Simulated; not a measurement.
Method: DFT PBE, scalar-relativistic, plane waves, PAW. Settings: cutoff 420 eV, Γ-centred meshes spaced at most about 0.3 Å⁻¹ (2π included), Gaussian smearing. No spin polarisation in the final relaxations.

These are static total energies at zero pressure.

Two forms of Cd4SeS3 were relaxed alike.

A.

```cif
data_structure
_symmetry_space_group_name_H-M 'P-43m'
_symmetry_Int_Tables_number 215
_cell_length_a 5.9920
_cell_length_b 5.9920
_cell_length_c 5.9920
_cell_angle_alpha 90.000
_cell_angle_beta 90.000
_cell_angle_gamma 90.000
_cell_volume 215.13
loop_
_atom_site_label
_atom_site_type_symbol
_atom_site_symmetry_multiplicity
_atom_site_Wyckoff_symbol
_atom_site_fract_x
_atom_site_fract_y
_atom_site_fract_z
_atom_site_occupancy
Cd1 Cd 4 e 0.74427 0.74427 0.25573 1
Se1 Se 1 a 0.00000 0.00000 0.00000 1
S1 S 3 c 0.00000 0.50000 0.50000 1
```

B.

```cif
data_structure
_symmetry_space_group_name_H-M 'P3m1'
_symmetry_Int_Tables_number 156
_cell_length_a 4.2415
_cell_length_b 4.2415
_cell_length_c 13.8270
_cell_angle_alpha 90.000
_cell_angle_beta 90.000
_cell_angle_gamma 120.000
_cell_volume 215.42
loop_
_atom_site_label
_atom_site_type_symbol
_atom_site_symmetry_multiplicity
_atom_site_Wyckoff_symbol
_atom_site_fract_x
_atom_site_fract_y
_atom_site_fract_z
_atom_site_occupancy
Cd1 Cd 1 b 0.33333 0.66667 0.00477 1
Cd2 Cd 1 b 0.33333 0.66667 0.49427 1
Cd3 Cd 1 c 0.66667 0.33333 0.24954 1
Cd4 Cd 1 c 0.66667 0.33333 0.76043 1
Se1 Se 1 b 0.33333 0.66667 0.68850 1
S1 S 1 b 0.33333 0.66667 0.19083 1
S2 S 1 c 0.66667 0.33333 0.43562 1
S3 S 1 c 0.66667 0.33333 0.94603 1
```

Problem. Which form is favoured at zero pressure, and by what margin per atom?

Solution. They are level within the accuracy (under 1 meV/atom apart). A has Se and S ordered on zinc blende sites, space group P-43m (No. 215), 26.9 Å³/atom and a gap of 0.87 eV on its mesh; B has Se and S ordered on wurtzite sites, space group P3m1 (No. 156), 26.9 Å³/atom and a gap of 0.74 eV. In A, Cd has 3 S at 2.58 Å and 1 Se at 2.65 Å; Se is surrounded by 4 Cd at 2.65 Å; around S lie 4 Cd at 2.58 Å. In B, Cd on its first site has 4 S at 2.57–2.58 Å; Se is surrounded by 4 Cd at 2.64–2.69 Å; S on its first site is surrounded by 4 Cd at 2.57–2.58 Å; 5 more sites not described. Both come from invented guesses.

Kohn–Sham gaps at this level usually fall short of measured ones. Cells relaxed within their symmetry can be saddle points.

The energies give no basis for preferring either form. Both keep tetrahedral Cd–anion bonding and the same volume per atom, and zinc blende and wurtzite stacking differ only beyond the nearest neighbours, so little energy separates them. The larger radius of Se shows in A, where Cd moves off the ideal site to give Cd–Se bonds of 2.65 Å and Cd–S bonds of 2.58 Å, relieving much of the size mismatch.

The anion order differs as well as the stacking: A gives every Cd one Se neighbour, whereas B gathers Se into whole layers. The near tie is therefore not a clean measure of the stacking energy. The same applies to the gaps, since in pure CdS and CdSe wurtzite usually has the slightly wider gap, the reverse of the order here. Se layering probably narrows the gap in B, by concentrating the higher-lying Se 4p states at the valence band top and perhaps through internal fields along the polar axis. Neither ordered form is shown to be stable against anion disorder or separation into CdS and CdSe.

Of two of the runs behind this (PBE cell relaxation; inputs of 8 atoms), the shorter needed 44 s of wall time and the longer 96 s, on one thread of Intel Xeon Platinum 8259CL (Skylake/Cascade Lake). Launch command: `dft run input.yaml --threads 1 --pin off --max-ram 2560MiB --backend cpu --events-out ev --progress --plain --runs-dir out`. The hosts were shared with other jobs. The program was a development build.
